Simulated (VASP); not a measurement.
# BeS: equation of state in MP2

BeS, F-43m (no. 216), 2 atoms in the cell. HF, MP2 total energies; PAW potentials S_GW, Be_GW (PBE set).

k mesh of the Hartree-Fock energy: 4 × 4 × 4; Volumes (share of the given one): 0.92, 0.96, 1, 1.04, 1.08; Algorithm: Laplace-transformed MP2.

## Input

INCAR.step1:
```
ALGO = Normal
EDIFF = 1E-7
ENCUT = 300
GGA = PE
ISMEAR = 0
LASPH = T
LCHARG = F
LREAL = F
LWAVE = T
PREC = Accurate
SIGMA = 0.01
```

INCAR.step2:
```
AEXX = 1.0
AGGAC = 0.0
ALDAC = 0.0
ALGO = All
EDIFF = 1E-6
ENCUT = 300
GGA = PE
HFRCUT = -1
ISMEAR = 0
KPAR = 8
LASPH = T
LCHARG = F
LHFCALC = T
LREAL = F
LWAVE = F
PREC = Accurate
PRECFOCK = Fast
SIGMA = 0.01
```

INCAR.step3:
```
ALGO = Normal
EDIFF = 1E-6
ENCUT = 300
GGA = PE
ISMEAR = 0
LASPH = T
LCHARG = F
LREAL = F
LWAVE = T
PREC = Accurate
SIGMA = 0.01
```

INCAR.step4:
```
AEXX = 1.0
AGGAC = 0.0
ALDAC = 0.0
ALGO = All
EDIFF = 1E-7
ENCUT = 300
GGA = PE
HFRCUT = -1
ISMEAR = 0
LASPH = T
LCHARG = F
LHFCALC = T
LORBITALREAL = T
LREAL = F
LWAVE = T
PREC = Accurate
PRECFOCK = Fast
SIGMA = 0.01
```

INCAR.step5, as INCAR.step4 but for:
```
- ALGO = All
- EDIFF = 1E-7
+ ALGO = Exact
+ EDIFF = 1E-8
+ NBANDS = 331
+ NELM = 1
```

INCAR.step6, as INCAR.step5 but for:
```
- ALGO = Exact
- HFRCUT = -1
- LWAVE = T
- NBANDS = 331
- NELM = 1
+ ALGO = ACFDTRK
+ KPAR = 4
+ LMP2LT = T
+ LWAVE = F
+ NBANDS = 336
+ NOMEGA = 6
```

INCAR.step11:
```
AEXX = 1.0
AGGAC = 0.0
ALDAC = 0.0
ALGO = Exact
EDIFF = 1E-8
ENCUT = 300
GGA = PE
HFRCUT = -1
ISMEAR = 0
LASPH = T
LCHARG = F
LHFCALC = T
LORBITALREAL = T
LREAL = F
LWAVE = T
NBANDS = 332
NELM = 1
PREC = Accurate
PRECFOCK = Fast
SIGMA = 0.01
```

INCAR.step17, as INCAR.step11 but for:
```
- NBANDS = 332
+ NBANDS = 344
```

INCAR.step18, as INCAR.step17 but for:
```
- ALGO = Exact
- HFRCUT = -1
- LWAVE = T
- NELM = 1
+ ALGO = ACFDTRK
+ KPAR = 4
+ LMP2LT = T
+ LWAVE = F
+ NOMEGA = 6
```

INCAR.step29:
```
AEXX = 1.0
AGGAC = 0.0
ALDAC = 0.0
ALGO = Exact
EDIFF = 1E-8
ENCUT = 300
GGA = PE
HFRCUT = -1
ISMEAR = 0
LASPH = T
LCHARG = F
LHFCALC = T
LORBITALREAL = T
LREAL = F
LWAVE = T
NBANDS = 368
NELM = 1
PREC = Accurate
PRECFOCK = Fast
SIGMA = 0.01
```

INCAR.step30, as INCAR.step29 but for:
```
- ALGO = Exact
- HFRCUT = -1
- LWAVE = T
- NELM = 1
+ ALGO = ACFDTRK
+ KPAR = 4
+ LMP2LT = T
+ LWAVE = F
+ NOMEGA = 6
```

KPOINTS.step1:
```
k-points
0
Gamma
  4 4 4
```

KPOINTS.step3:
```
k-points
0
Gamma
  2 2 2
```

POSCAR.step1:
```
BeS
1.0
    0.0000000000      2.3585279036      2.3585279036
    2.3585279036      0.0000000000      2.3585279036
    2.3585279036      2.3585279036      0.0000000000
S Be
1 1
Direct
    0.7500000000      0.7500000000      0.7500000000
    0.0000000000      0.0000000000      0.0000000000
```

POSCAR.step7:
```
BeS
1.0
    0.0000000000      2.3922257121      2.3922257121
    2.3922257121      0.0000000000      2.3922257121
    2.3922257121      2.3922257121      0.0000000000
S Be
1 1
Direct
    0.7500000000      0.7500000000      0.7500000000
    0.0000000000      0.0000000000      0.0000000000
```

POSCAR.step13:
```
BeS
1.0
    0.0000000000      2.4250000000      2.4250000000
    2.4250000000      0.0000000000      2.4250000000
    2.4250000000      2.4250000000      0.0000000000
S Be
1 1
Direct
    0.7500000000      0.7500000000      0.7500000000
    0.0000000000      0.0000000000      0.0000000000
```

POSCAR.step19:
```
BeS
1.0
    0.0000000000      2.4569115543      2.4569115543
    2.4569115543      0.0000000000      2.4569115543
    2.4569115543      2.4569115543      0.0000000000
S Be
1 1
Direct
    0.7500000000      0.7500000000      0.7500000000
    0.0000000000      0.0000000000      0.0000000000
```

POSCAR.step25:
```
BeS
1.0
    0.0000000000      2.4880150024      2.4880150024
    2.4880150024      0.0000000000      2.4880150024
    2.4880150024      2.4880150024      0.0000000000
S Be
1 1
Direct
    0.7500000000      0.7500000000      0.7500000000
    0.0000000000      0.0000000000      0.0000000000
```

Commands (each step's output is kept before the next begins):
```
cat potpaw_PBE.64/S_GW/POTCAR potpaw_PBE.64/Be_GW/POTCAR > POTCAR
cp INCAR.step1 INCAR
cp KPOINTS.step1 KPOINTS
cp POSCAR.step1 POSCAR
mpirun -np 8 vasp_std > vasp.out
cp INCAR.step2 INCAR
mpirun -np 8 vasp_std > vasp.out
rm WAVECAR CHG
cp INCAR.step3 INCAR
cp KPOINTS.step3 KPOINTS
mpirun -np 8 vasp_std > vasp.out
cp INCAR.step4 INCAR
mpirun -np 8 vasp_std > vasp.out
cp INCAR.step5 INCAR
mpirun -np 8 vasp_std > vasp.out
cp INCAR.step6 INCAR
mpirun -np 8 vasp_std > vasp.out
rm WAVECAR CHG
cp INCAR.step1 INCAR
cp KPOINTS.step1 KPOINTS
cp POSCAR.step7 POSCAR
mpirun -np 8 vasp_std > vasp.out
cp INCAR.step2 INCAR
mpirun -np 8 vasp_std > vasp.out
rm WAVECAR CHG
cp INCAR.step3 INCAR
cp KPOINTS.step3 KPOINTS
mpirun -np 8 vasp_std > vasp.out
cp INCAR.step4 INCAR
mpirun -np 8 vasp_std > vasp.out
cp INCAR.step11 INCAR
mpirun -np 8 vasp_std > vasp.out
cp INCAR.step6 INCAR
mpirun -np 8 vasp_std > vasp.out
rm WAVECAR CHG
cp INCAR.step1 INCAR
cp KPOINTS.step1 KPOINTS
cp POSCAR.step13 POSCAR
mpirun -np 8 vasp_std > vasp.out
cp INCAR.step2 INCAR
mpirun -np 8 vasp_std > vasp.out
rm WAVECAR CHG
cp INCAR.step3 INCAR
cp KPOINTS.step3 KPOINTS
mpirun -np 8 vasp_std > vasp.out
cp INCAR.step4 INCAR
mpirun -np 8 vasp_std > vasp.out
cp INCAR.step17 INCAR
mpirun -np 8 vasp_std > vasp.out
cp INCAR.step18 INCAR
mpirun -np 8 vasp_std > vasp.out
rm WAVECAR CHG
cp INCAR.step1 INCAR
cp KPOINTS.step1 KPOINTS
cp POSCAR.step19 POSCAR
mpirun -np 8 vasp_std > vasp.out
cp INCAR.step2 INCAR
mpirun -np 8 vasp_std > vasp.out
rm WAVECAR CHG
cp INCAR.step3 INCAR
cp KPOINTS.step3 KPOINTS
mpirun -np 8 vasp_std > vasp.out
cp INCAR.step4 INCAR
mpirun -np 8 vasp_std > vasp.out
cp INCAR.step17 INCAR
mpirun -np 8 vasp_std > vasp.out
cp INCAR.step18 INCAR
mpirun -np 8 vasp_std > vasp.out
rm WAVECAR CHG
cp INCAR.step1 INCAR
cp KPOINTS.step1 KPOINTS
cp POSCAR.step25 POSCAR
mpirun -np 8 vasp_std > vasp.out
cp INCAR.step2 INCAR
mpirun -np 8 vasp_std > vasp.out
rm WAVECAR CHG
cp INCAR.step3 INCAR
cp KPOINTS.step3 KPOINTS
mpirun -np 8 vasp_std > vasp.out
cp INCAR.step4 INCAR
mpirun -np 8 vasp_std > vasp.out
cp INCAR.step29 INCAR
mpirun -np 8 vasp_std > vasp.out
cp INCAR.step30 INCAR
mpirun -np 8 vasp_std > vasp.out
```

## Result

- MP2 volume at rest (Å³/atom): 14.41
- MP2 bulk modulus (GPa): 101
- PBE volume at rest (Å³/atom): 14.62
- PBE bulk modulus (GPa): 91
- Hartree-Fock volume at rest (Å³/atom): 15.16
- Hartree-Fock bulk modulus (GPa): 95

Energy against volume (meV/atom, each curve from its lowest point):

| Volume (Å³/atom) | PBE | Hartree-Fock | MP2 total |
|---|---|---|---|
| 13.12 | 51 | 101.1 | 49.8 |
| 13.69 | 17.8 | 48.5 | 14.1 |
| 14.26 | 1.4 | 16.1 | 0 |
| 14.83 | 0 | 1.1 | 4.1 |
| 15.4 | 9.9 | 0 | 17.1 |

Limits: The MP2 correlation energy is summed on a 2×2×2 mesh only, so its volume and modulus aren't fully converged.

VASP 6.6.1 took 271 s on 8 cores (AMD EPYC 9R45 (Zen 5)), a shared host.
